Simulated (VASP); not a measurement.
# TiSi in VASP: further runs

The runs below take TiSi through single point, with PBE.

All numbers are computed with VASP 6.6.1; they aren't measurements. Logs are shortened: lines on timing, memory, paths and dates and some standing lists are left out, and cuts for length are marked.

## 1. Starting point

The cell holds a sheet with vacuum, 2 atoms: a = 4.242 Å, b = 4.242 Å, c = 23.800 Å, α = 90.00°, β = 90.00°, γ = 120.00°.

The cell was built by a generator and needn't be a form met in nature.

## 2. Single point, PBE

The input, INCAR:

```
SYSTEM = TiSi
PREC     = Accurate       ! precision mode
ENCUT    = 520            ! plane-wave cutoff, eV
EDIFF    = 1E-6           ! SCF threshold, eV
ISMEAR   = 0              ! smearing method
SIGMA    = 0.02           ! smearing width, eV
LREAL    = .FALSE.        ! projectors in reciprocal space
LASPH    = .TRUE.         ! aspherical terms in the spheres
NELM     = 100            ! most SCF steps
ALGO     = Normal         ! electronic algorithm
ISIF     = 2              ! what is computed and relaxed
LWAVE    = .FALSE.        ! write WAVECAR
LCHARG   = .FALSE.        ! write CHGCAR
LDIPOL   = .TRUE.       
IDIPOL   = 3            
DIPOL    = 0.5 0.5 0.294
GGA      = PE             ! functional
NBANDS   = 15             ! bands
```

The input, KPOINTS:

```
Automatic mesh
0
G
  12 12 1
  0 0 0
```

The input, POSCAR:

```
TiSi
1.0
    4.2420211549      0.0000000027      0.0000000000
   -2.1210105798      3.6736980822      0.0000000000
    0.0000000000      0.0000000000     23.8000000000
Ti Si
1 1
Direct
    0.0000000000      0.0000000000      0.2941176471
    0.3333333333      0.6666666667      0.2941176471
```

Potentials or basis: VASP PAW PBE potentials, release 64 (Ti_sv, Si).

Command:

```sh
$ cat potpaw_PBE.64/Ti_sv/POTCAR potpaw_PBE.64/Si/POTCAR > POTCAR
$ mpirun -np 1 vasp_std > vasp.out
```

OUTCAR:

```text
SYSTEM = TiSi
   PREC = Accurate
   ENCUT = 520
   EDIFF = 1E-6
   ISMEAR = 0
   LREAL = .FALSE.
   LASPH = .TRUE.
   NELM = 100
   ISIF = 2
   GGA = PE

 ion  position               nearest neighbor table
   1  0.000  0.000  0.294-   2 2.45   2 2.45   2 2.45
   2  0.333  0.667  0.294-   1 2.45   1 2.45   1 2.45

  LATTYP: Found a hexagonal cell.
 ALAT       =     4.2420211549
 C/A-ratio  =     5.6105330763

  Lattice vectors:

 A1 = (   4.2420211549,   0.0000000027,   0.0000000000)
 A2 = (  -2.1210105798,   3.6736980822,   0.0000000000)
 A3 = (   0.0000000000,   0.0000000000,  23.8000000000)

Analysis of symmetry for initial positions (statically):
=====================================================================
 Subroutine PRICEL returns:
 Original cell was already a primitive cell.

 Routine SETGRP: Setting up the symmetry group for a
 hexagonal supercell.

 Subroutine GETGRP returns: Found 12 space group operations
 (whereof  6 operations were pure point group operations)
 out of a pool of 24 trial point group operations.

The static configuration has the point symmetry C_3v.
 The point group associated with its full space group is D_3h.

Analysis of symmetry for dynamics (positions and initial velocities):
=====================================================================
 Subroutine PRICEL returns:
 Original cell was already a primitive cell.

 Routine SETGRP: Setting up the symmetry group for a
 hexagonal supercell.

 Subroutine GETGRP returns: Found 12 space group operations
 (whereof  6 operations were pure point group operations)
 out of a pool of 24 trial point group operations.

The dynamic configuration has the point symmetry C_3v.
 The point group associated with its full space group is D_3h.

 Subroutine INISYM returns: Found 12 space group operations
 (whereof  6 operations are pure point group operations),
 and found     1 'primitive' translations

----------------------------------------------------------------------------------------

                                     Primitive cell

  volume of cell :     370.8969

  direct lattice vectors                    reciprocal lattice vectors
     4.242021155  0.000000003  0.000000000     0.235736684  0.136102638  0.000000000
    -2.121010580  3.673698082  0.000000000    -0.000000000  0.272205276  0.000000000
[... 95 lines left out ...]
   EFERMI_NEDOS =   21; number of points for ismear=-14 and -15
   IALGO  =     38    algorithm
   IMIX   =      4    mixing-type and parameters
     AMIX     =   0.40;   BMIX     =  1.00
     AMIX_MAG =   1.60;   BMIX_MAG =  1.00
  volume/ion in A,a.u.               =     185.45      1251.47
  Fermi-wavevector in a.u.,A,eV,Ry     =   0.574157  1.084999  4.485240  0.329656
  Thomas-Fermi vector in A             =   1.615731
   LORBIT       =      0    0 simple, 1 ext, 2 COOP (PROOUT), +10 PAW based schemes
   GGA     = PE    functional components
   LHFCALC =     F    Hartree Fock is set to
   AEXX    =    0.0000 exact exchange contribution
   IVDW    =     0    specifies the selected vdW correction
   LEPSILON=     F    determine dielectric tensor
   LRPA    =     F    only Hartree local field effects (RPA)
 non-spin polarized calculation
 Gauss-broadening in eV      SIGMA  =   0.02
  energy-cutoff  :      520.00
  volume of cell :      370.90
 maximum number of plane-waves:     10042
 NGX is ok and might be reduce to    32
   NGX = 15   NGY = 15   NGZ = 89

 dipolmoment           0.000000      0.000000     -0.000001 electrons x Angstroem

 number of electron      16.0000003 magnetization

 dipolmoment           0.000000      0.000000      0.000008 electrons x Angstroem

 Free energy of the ion-electron system (eV)
  ---------------------------------------------------
  ext. energy  EPLUGINS =         0.00000000
  ---------------------------------------------------
  free energy    TOTEN  =       -10.45340262 eV

  energy without entropy =      -10.45340262  energy(sigma->0) =      -10.45340262

 E-fermi :  -3.2021     XC(G=0):  -1.7959

 val. band max:       -3.3342455046   @ k =   0.5000  -0.0000   0.0000
 cond. band min:      -2.9518551201   @ k =   0.3333   0.3333   0.0000
 fundamental gap:      0.3823903845
 Fermi energy:        -3.2020808583

 k-point     1 :       0.0000    0.0000    0.0000
  band No.  band energies     occupation
      1     -60.5476      2.00000
      2     -37.2499      2.00000
      3     -36.5780      2.00000
      4     -36.5780      2.00000
      5     -10.2693      2.00000
      6      -4.3904      2.00000
      7      -4.3904      2.00000
      8      -3.7956      2.00000
      9      -2.8356      0.00000
     10      -2.4855      0.00000
     11      -2.4855      0.00000
     12       0.5774      0.00000
     13       0.9711      0.00000
     14       1.2650      0.00000
[... 311 lines left out ...]
      2     -37.2490      2.00000
      3     -36.5874      2.00000
      4     -36.5846      2.00000
      5      -9.0586      2.00000
      6      -4.6887      2.00000
      7      -4.0136      2.00000
      8      -3.9371      2.00000
      9      -2.9519      0.00000
     10      -2.7995      0.00000
     11      -2.4459      0.00000
     12      -1.3292      0.00000
     13       0.0098      0.00000
     14       0.9253      0.00000
     15       2.9904      0.00000

------------------------ aborting loop because EDIFF is reached ----------------------------------------

 vacuum level on the upper side and lower side of the slab       (xc-potential included)        -0.006        -0.007

  FORCE on cell =-STRESS in cart. coord.  units (eV):
  Direction    XX          YY          ZZ          XY          YZ          ZX
  --------------------------------------------------------------------------------------
  -------------------------------------------------------------------------------------
  Total        0.0080996      0.0080996     -0.0081787     -0.0000000      0.0000000      0.0000000
  in kB        0.0349880      0.0349880     -0.0353300     -0.0000000      0.0000000      0.0000000
  external PRESSURE =       0.0115487 kB  Pullay stress =       0.0000000 kB

 VOLUME and BASIS-vectors are now :
 -----------------------------------------------------------------------------
  energy-cutoff  :      520.00
  volume of cell :      370.90
      direct lattice vectors                 reciprocal lattice vectors
     4.242021155  0.000000003  0.000000000     0.235736684  0.136102638  0.000000000
    -2.121010580  3.673698082  0.000000000    -0.000000000  0.272205276  0.000000000
     0.000000000  0.000000000 23.800000000     0.000000000  0.000000000  0.042016807

 POSITION                                       TOTAL-FORCE (eV/Angst)
 -----------------------------------------------------------------------------------
      0.00000      0.00000      7.00000         0.000000     -0.000000      0.000000
     -0.00000      2.44913      7.00000        -0.000000      0.000000     -0.000000
 -----------------------------------------------------------------------------------
    total drift:                                0.000000     -0.000000      0.000053

  FREE ENERGIE OF THE ION-ELECTRON SYSTEM (eV)
  ---------------------------------------------------
  free  energy   TOTEN  =       -10.4534026244 eV

  energy  without entropy=      -10.4534026244  energy(sigma->0) =      -10.45340262

 vacuum level on the upper side and lower side of the slab         1.154         1.154
```

It took 2.1 min on 1 thread of Intel Xeon Platinum 8259CL at 2.50GHz (Skylake/Cascade Lake), shared host; peak memory 0.46 GiB.

Results:

* Free energy: -10.4534 eV
* Band gap on the k mesh: 0.38 eV, indirect (least direct gap 0.69 eV)

Levels at points of the mesh, in eV from the valence-band top:
```
           k point  band 6  band 7  band 8  band 9  band 10  band 11
(0.00, 0.00, 0.00)   -1.06   -1.06   -0.46    0.50     0.85     0.85
(0.50, 0.00, 0.00)   -1.92   -0.70    0.00    0.69     0.73     1.06
```

PBE gaps usually lie below the measured ones, often by a third to a half.

## 3. Single point, PBE (species swapped into a sheet of the CuBi type)

The input, INCAR:

```
ALGO = Fast ; DIPOL = 0.5 0.5 0.294
EDIFF = 1E-7 ; ENCUT = 520
GGA = PE ; IDIPOL = 3
ISIF = 2 ; ISMEAR = 0
LASPH = T ; LCHARG = F
LDIPOL = T ; LREAL = F
LWAVE = F ; NBANDS = 15
NELM = 100 ; PREC = Accurate
SIGMA = 0.02
```

The input, KPOINTS:

```
k-points
0
Gamma
  12 12 1
```

POSCAR is that of step 2.

Potentials or basis: VASP PAW PBE potentials, release 64 (Ti_sv, Si).

Command:

```sh
$ cat potpaw_PBE.64/Ti_sv/POTCAR potpaw_PBE.64/Si/POTCAR > POTCAR
$ mpirun -np 1 vasp_std > vasp.out
```

Wall time 3.9 min (1 thread of Intel Xeon Platinum 8259CL at 2.50GHz (Skylake/Cascade Lake), shared host); peak memory 0.48 GiB.

Results (log left out):

| Quantity | Value |
| --- | --- |
| Free energy | -10.4534 eV |
| Band gap on the k mesh | 0.38 eV, indirect (least direct gap 0.69 eV) |

Levels at points of the mesh, in eV from the valence-band top:
| k point | band 5 | band 6 | band 7 | band 8 | band 9 | band 10 | band 11 | band 12 |
| --- | --- | --- | --- | --- | --- | --- | --- | --- |
| (0.00, 0.00, 0.00) | -6.93 | -1.06 | -1.06 | -0.46 | 0.50 | 0.85 | 0.85 | 3.91 |
| (0.50, 0.00, 0.00) | -5.87 | -1.92 | -0.70 | 0.00 | 0.69 | 0.73 | 1.06 | 2.42 |

## 4. Single point, PBE (species swapped into a sheet of the CuBi type)

The input, INCAR:

```
SYSTEM = TiSi
ALGO = Normal ; DIPOL = 0.5 0.5 0.294
EDIFF = 1E-6 ; ENCUT = 520
GGA = PE ; IDIPOL = 3
ISIF = 2 ; ISMEAR = 0
LASPH = .True. ; LCHARG = .True.
LDIPOL = .True. ; LELF = .True.
LREAL = .False. ; LVACPOTAV = .True.
LVHAR = .True. ; LWAVE = .False.
NBANDS = 15 ; NELM = 100
PREC = Accurate ; SIGMA = 0.02
```

The input, KPOINTS:

```
k-points
0
Gamma
  12 12 1
  0 0 0
```

The input, POSCAR:

```
TiSi
1.0
    4.2430850995      0.0000000027      0.0000000000
   -2.1215425521      3.6746194853      0.0000000000
    0.0000000000      0.0000000000     23.8000000000
Ti Si
1 1
Direct
    0.0000000000      0.0000000000      0.2941176471
    0.3333333333      0.6666666667      0.2941176471
```

Potentials or basis: VASP PAW PBE potentials, release 64 (Ti_sv, Si).

Command:

```sh
$ cat potpaw_PBE.64/Ti_sv/POTCAR potpaw_PBE.64/Si/POTCAR > POTCAR
$ mpirun -np 1 vasp_std > vasp.out
```

OUTCAR:

```text
SYSTEM = TiSi
   EDIFF = 1E-6
   ENCUT = 520
   GGA = PE
   ISIF = 2
   ISMEAR = 0
   LASPH = .True.
   LREAL = .False.
   NELM = 100
   PREC = Accurate

 ion  position               nearest neighbor table
   1  0.000  0.000  0.294-   2 2.45   2 2.45   2 2.45
   2  0.333  0.667  0.294-   1 2.45   1 2.45   1 2.45

  LATTYP: Found a hexagonal cell.
 ALAT       =     4.2430850995
 C/A-ratio  =     5.6091262470

  Lattice vectors:

 A1 = (   4.2430850995,   0.0000000027,   0.0000000000)
 A2 = (  -2.1215425521,   3.6746194853,   0.0000000000)
 A3 = (   0.0000000000,   0.0000000000,  23.8000000000)

Analysis of symmetry for initial positions (statically):
=====================================================================
 Subroutine PRICEL returns:
 Original cell was already a primitive cell.

 Routine SETGRP: Setting up the symmetry group for a
 hexagonal supercell.

 Subroutine GETGRP returns: Found 12 space group operations
 (whereof  6 operations were pure point group operations)
 out of a pool of 24 trial point group operations.

The static configuration has the point symmetry C_3v.
 The point group associated with its full space group is D_3h.

Analysis of symmetry for dynamics (positions and initial velocities):
=====================================================================
 Subroutine PRICEL returns:
 Original cell was already a primitive cell.

 Routine SETGRP: Setting up the symmetry group for a
 hexagonal supercell.

 Subroutine GETGRP returns: Found 12 space group operations
 (whereof  6 operations were pure point group operations)
 out of a pool of 24 trial point group operations.

The dynamic configuration has the point symmetry C_3v.
 The point group associated with its full space group is D_3h.

 Subroutine INISYM returns: Found 12 space group operations
 (whereof  6 operations are pure point group operations),
 and found     1 'primitive' translations

[... 122 lines left out ...]
  volume of cell :      371.08
 maximum number of plane-waves:     10050
 NGX is ok and might be reduce to    32
   NGX = 15   NGY = 15   NGZ = 89

 dipolmoment           0.000000      0.000000     -0.000001 electrons x Angstroem

 number of electron      16.0000003 magnetization

 dipolmoment           0.000000      0.000000      0.000009 electrons x Angstroem

 Free energy of the ion-electron system (eV)
  ---------------------------------------------------
  ext. energy  EPLUGINS =         0.00000000
  ---------------------------------------------------
  free energy    TOTEN  =       -10.45340487 eV

  energy without entropy =      -10.45340487  energy(sigma->0) =      -10.45340487

 E-fermi :  -3.2040     XC(G=0):  -1.7958

 val. band max:       -3.3352808295   @ k =   0.5000   0.0000   0.0000
 cond. band min:      -2.9524037795   @ k =   0.3333   0.3333   0.0000
 fundamental gap:      0.3828770500
 Fermi energy:        -3.2039635583

 k-point     1 :       0.0000    0.0000    0.0000
  band No.  band energies     occupation
      1     -60.5494      2.00000
      2     -37.2515      2.00000
      3     -36.5797      2.00000
      4     -36.5797      2.00000
      5     -10.2683      2.00000
      6      -4.3902      2.00000
      7      -4.3902      2.00000
      8      -3.7950      2.00000
      9      -2.8362      0.00000
     10      -2.4868      0.00000
     11      -2.4868      0.00000
     12       0.5764      0.00000
     13       0.9706      0.00000
     14       1.2638      0.00000
[... 311 lines left out ...]
      2     -37.2506      2.00000
      3     -36.5891      2.00000
      4     -36.5862      2.00000
      5      -9.0590      2.00000
      6      -4.6894      2.00000
      7      -4.0136      2.00000
      8      -3.9368      2.00000
      9      -2.9524      0.00000
     10      -2.8004      0.00000
     11      -2.4472      0.00000
     12      -1.3314      0.00000
     13       0.0068      0.00000
     14       0.9237      0.00000
     15       2.9884      0.00000

------------------------ aborting loop because EDIFF is reached ----------------------------------------

  FORCE on cell =-STRESS in cart. coord.  units (eV):
  Direction    XX          YY          ZZ          XY          YZ          ZX
  --------------------------------------------------------------------------------------
  -------------------------------------------------------------------------------------
  Total       -0.0106267     -0.0106267     -0.0082132      0.0000000      0.0000000      0.0000000
  in kB       -0.0458817     -0.0458817     -0.0354610      0.0000000      0.0000000      0.0000000
  external PRESSURE =      -0.0424081 kB  Pullay stress =       0.0000000 kB

 VOLUME and BASIS-vectors are now :
 -----------------------------------------------------------------------------
  energy-cutoff  :      520.00
  volume of cell :      371.08
      direct lattice vectors                 reciprocal lattice vectors
     4.243085100  0.000000003  0.000000000     0.235677573  0.136068511  0.000000000
    -2.121542552  3.674619485  0.000000000    -0.000000000  0.272137021  0.000000000
     0.000000000  0.000000000 23.800000000     0.000000000  0.000000000  0.042016807

 POSITION                                       TOTAL-FORCE (eV/Angst)
 -----------------------------------------------------------------------------------
      0.00000      0.00000      7.00000        -0.000000     -0.000000      0.000000
     -0.00000      2.44975      7.00000         0.000000      0.000000     -0.000000
 -----------------------------------------------------------------------------------
    total drift:                                0.000000     -0.000000      0.000055

  FREE ENERGIE OF THE ION-ELECTRON SYSTEM (eV)
  ---------------------------------------------------
  free  energy   TOTEN  =       -10.4534048677 eV

  energy  without entropy=      -10.4534048677  energy(sigma->0) =      -10.45340487

 vacuum level on the upper side and lower side of the slab         1.162         1.162
```

OSZICAR:

```text
N       E                     dE             d eps       ncg     rms          rms(c)
DAV:   1     0.697039984067E+02    0.69704E+02   -0.70998E+03   722   0.726E+02
DAV:   2    -0.160109130704E+01   -0.71305E+02   -0.65280E+02   793   0.177E+02
DAV:   3    -0.132880939150E+02   -0.11687E+02   -0.11496E+02  1073   0.574E+01
DAV:   4    -0.141138853742E+02   -0.82579E+00   -0.82263E+00   706   0.151E+01
[... 13 lines left out ...]
DAV:  18    -0.104532587248E+02   -0.65513E-04   -0.27919E-06   700   0.737E-03    0.293E-03
DAV:  19    -0.104533734123E+02   -0.11469E-03   -0.10905E-05   661   0.727E-03    0.233E-03
DAV:  20    -0.104533965218E+02   -0.23110E-04   -0.17766E-06   630   0.333E-03    0.113E-03
DAV:  21    -0.104534042891E+02   -0.77673E-05   -0.37394E-07   508   0.246E-03    0.675E-04
DAV:  22    -0.104534048677E+02   -0.57859E-06   -0.30164E-08   523   0.904E-04
   1 F= -.10453405E+02 E0= -.10453405E+02  d E =-.445178E-22
```

stdout:

```text
POSCAR found type information on POSCAR TiSi
 POSCAR found :  2 types and       2 ions
 scaLAPACK will be used
 LDA part: xc-table for (Slater+PW92), standard interpolation
 POSCAR, INCAR and KPOINTS ok, starting setup
 FFT: planning ... GRIDC
 FFT: planning ... GRID_SOFT
 FFT: planning ... GRID
 WAVECAR not read
 entering main loop
 -----------------------------------------------------------------------------
|                                                                             |
|           W    W    AA    RRRRR   N    N  II  N    N   GGGG   !!!           |
|           W    W   A  A   R    R  NN   N  II  NN   N  G    G  !!!           |
|           W    W  A    A  R    R  N N  N  II  N N  N  G       !!!           |
|           W WW W  AAAAAA  RRRRR   N  N N  II  N  N N  G  GGG   !            |
|           WW  WW  A    A  R   R   N   NN  II  N   NN  G    G                |
|           W    W  A    A  R    R  N    N  II  N    N   GGGG   !!!           |
|                                                                             |
|     Did not find any points to average over, which means that no vacuum     |
|     field-free region was found. Please increase the size of  your cell     |
|     in the dimension of the dipole correction to obtain accurate            |
|     workfunction values.                                                    |
|                                                                             |
 -----------------------------------------------------------------------------
```

Wall time 2.2 min (1 thread of Intel Xeon Platinum 8259CL at 2.50GHz (Skylake/Cascade Lake), shared host); peak memory 0.47 GiB.

What came out:

| Item | Value |
| --- | --- |
| Free energy | -10.4534 eV |
| Band gap on the k mesh | 0.38 eV, indirect (least direct gap 0.69 eV) |
| Ionisation potential of the upper face | 4.50 eV |
